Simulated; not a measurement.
**Structure optimisation: rubidium, A15**

Computed with an electronic-structure code, DFT, LDA (PW92), plane waves (420 eV) with PAW, scalar-relativistic. The PAW files were generated under PBE, with cores re-solved for the functional.

k-point mesh 3×3×3, Fermi-Dirac smearing 0.1 eV, no spin polarisation. Cell and atoms relax.

Starting structure:

```yaml
crystal:
  lattice:
    - [8.86563, 0.00000, 0.00000]
    - [0.00000, 8.86563, 0.00000]
    - [0.00000, 0.00000, 8.86563]
  atoms:
    - { symbol: Rb, position: [0.00000, 0.00000, 0.00000] }
    - { symbol: Rb, position: [0.50000, 0.50000, 0.50000] }
    - { symbol: Rb, position: [0.25000, 0.00000, 0.50000] }
    - { symbol: Rb, position: [0.75000, 0.00000, 0.50000] }
    - { symbol: Rb, position: [0.50000, 0.25000, 0.00000] }
    - { symbol: Rb, position: [0.50000, 0.75000, 0.00000] }
    - { symbol: Rb, position: [0.00000, 0.50000, 0.25000] }
    - { symbol: Rb, position: [0.00000, 0.50000, 0.75000] }
```

Question: What cell does the relaxation end in?

Answer: Pm-3n with a = 8.572 Å; 78.73 Å³ per atom against 87.10 at the start (-9.6 %).

Question: How much energy does the relaxation gain?

Answer: 8.3 meV per atom.

Run time: the run behind this (8 atoms in its input) took 32 s of wall time on 2 threads (processor not recorded). The program was a development build.
